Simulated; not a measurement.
## Calculated with an electronic-structure code: SrIrO$_{3}$, settings compared

The input file (plane waves):

```yaml
crystal:
  lattice:
    - [4.006229, 0.0, 0.0]
    - [0.0, 4.006229, 0.0]
    - [0.0, 0.0, 4.006229]
  atoms:
    - { symbol: Sr, position: [0.5, 0.5, 0.5] }
    - { symbol: Ir, position: [0.0, 0.0, 0.0] }
    - { symbol: O, position: [0.0, 0.5, 0.0] }
    - { symbol: O, position: [0.5, 0.0, 0.0] }
    - { symbol: O, position: [0.0, 0.0, 0.5] }
  symmetry: { tolerance: 0.0003 }
kpoints:
  mp_grid: { grid: [5, 5, 5], shift: [0, 0, 0] }
magnetization:
  spin_polarized: false
scf:
  occupations: { method: gaussian, width: 0.0831 }
hamiltonian:
  pseudopotentials: { kind: paw }
  xc: r2scan
basis:
  ecutwfc: 500
output:
  forces: true
  stress: true
  eigenvalues: true
```

Run with:

```bash
dft run input.yaml --threads 1 --pin off --max-ram 2560MiB --backend cpu --events-out ev --progress --plain --runs-dir out
```

Origin of the cell: a known structure type with other elements, at an estimated volume, so it need not be a known compound.

Output of this run (shortened):

```
SCF iter   1: F=—  HF=-17210.031876 eV  Δρ=1.36e-2  dr2=5.42e-2  dr2_τ=3.36e-1
SCF iter   2: F=—  HF=-17210.206924 eV  Δρ=1.00e-2  dr2=2.19e-2  dr2_τ=2.03e-3  defer=9
SCF iter   3: F=—  HF=-17210.208398 eV  Δρ=2.41e-3  dr2=2.88e-3  dr2_τ=9.90e-4  defer=9
SCF iter   4: F=—  HF=-17210.208382 eV  Δρ=8.05e-4  dr2=5.06e-4  dr2_τ=1.43e-4  defer=9
SCF iter   5: F=—  HF=-17210.208313 eV  Δρ=4.75e-4  dr2=1.02e-4  dr2_τ=1.40e-5  defer=9
SCF iter   6: F=—  HF=-17210.208316 eV  Δρ=9.89e-5  dr2=7.21e-6  dr2_τ=1.67e-6  defer=9
SCF iter   7: F=—  HF=-17210.208316 eV  Δρ=3.06e-5  dr2=5.19e-7  dr2_τ=6.27e-8  defer=9
SCF iter   8: F=-17210.208316 eV  HF=-17210.208316 eV  Δρ=7.95e-6  dr2=2.57e-8  dr2_τ=1.91e-9
SCF 1 converged in 8 iterations: F = -17210.208316 eV  dr2 = 2.57e-8
SCF converged after 8 iterations
Free energy (F): -17210.208316 eV
Harris-Foulkes:  -17210.208316 eV  (|F-HF|=1.25e-8)
Internal energy: -17210.196576 eV  (E = F + TS)
E sigma→0 (E₀):  -17210.202446 eV
Entropy (-TS):   -0.011740 eV (-2.348 meV/atom)
Fermi energy:    12.153919 eV
--- Per-component energies (eV) ---
  E_band       = -339.472464
  E_kinetic    = 1393.954009
  E_local      = -3427.721371  (includes V_loc(G=0)·N_el)
  E_nonlocal   = 417.986904
  E_hartree    = 1220.916691
  E_xc         = -637.313189
  E_vxc        = -824.176173  (∫ρ·V_xc dr)
  E_paw        = -12444.700259  (= ΣΔE_a)
  E_vpaw       = -390.960015  (= ΣTr[D̂ρ^β])
  E_aug_tail   = 0.002992  (compensation charges beyond the density's cutoff)
  E_vtau       = 49.606701  (kinetic-family band-sum trace: ∫τ·v_τ [+ j·A + Jᵃ·Aᵃ] dr)
  E_ewald      = -3732.763599
  E_core_change = -0.558753  (= ΣΔE_core)
  E_smearing   = -0.011740  (= −TS)
  Σ components = -17210.208316   (vs F -17210.208316, Δ=0.00e0)
--- Forces (eV/Å), atoms counted from 1 ---
  atom   1  Sr    -0.000000     0.000000     0.000000
  atom   2  Ir    -0.000000     0.000000     0.000000
  atom   3  O      0.000000    -0.000000    -0.000000
  atom   4  O      0.000000    -0.000000     0.000000
  atom   5  O      0.000000     0.000000    -0.000000
  max |Σ_I F_I| component: 0.0 eV/Å
--- Stress (GPa, compression-positive) ---
       -7.032317      -0.000000       0.000000
       -0.000000      -7.032317       0.000000
       -0.000000       0.000000      -7.032317
  P = ⅓ Tr σ = -7.0323 GPa (-70.323 kbar)
```

The same input was run again with these changes:

1. `kpoints.mp_grid.grid` [5, 5, 5] → [4, 4, 4]; `scf.lower_state_search` default → "off"
2. `scf.convergence.dr2_threshold` default → 1.0e-08; `scf.algorithm` default → direct_min
3. `scf.algorithm` default → direct_min
4. `basis.ecutwfc` 500 → "520 ev"; `scf.max_iter` default → 80

```json
{"run": "base", "end": "converged", "SCF iterations": "8", "P (GPa)": "-7.03", "max force component (eV/Å)": "0.000", "moment (μB)": "–", "ΔE(σ→0) (meV/atom)": "0"}
{"run": "1", "end": "converged", "SCF iterations": "8", "P (GPa)": "-6.16", "max force component (eV/Å)": "0.000", "moment (μB)": "–", "ΔE(σ→0) (meV/atom)": "4.92"}
{"run": "2", "end": "converged", "SCF iterations": "6", "P (GPa)": "-7.03", "max force component (eV/Å)": "0.000", "moment (μB)": "–", "ΔE(σ→0) (meV/atom)": "0.00"}
{"run": "3", "end": "converged", "SCF iterations": "5", "P (GPa)": "-7.03", "max force component (eV/Å)": "0.000", "moment (μB)": "–", "ΔE(σ→0) (meV/atom)": "0.00"}
{"run": "4", "end": "input refused", "SCF iterations": "0", "P (GPa)": "–", "max force component (eV/Å)": "–", "moment (μB)": "–", "ΔE(σ→0) (meV/atom)": "–"}
```

Energies are compared only where functional, datasets, charge and starting cell are the same.

Not properties of the system: run 1 (too coarse or loose: `kpoints.mp_grid.grid` = [4, 4, 4]).

Caveats of the base run: no moments, though an odd count or open d shells may carry them; no spin-orbit coupling, though heavy elements are present; the k mesh is coarse if the cell is a metal.

Time of the base run: 3.8 s on 1 thread of Arm Neoverse V1 (shared host), peak memory 0.42 GiB, from the program's own first density.
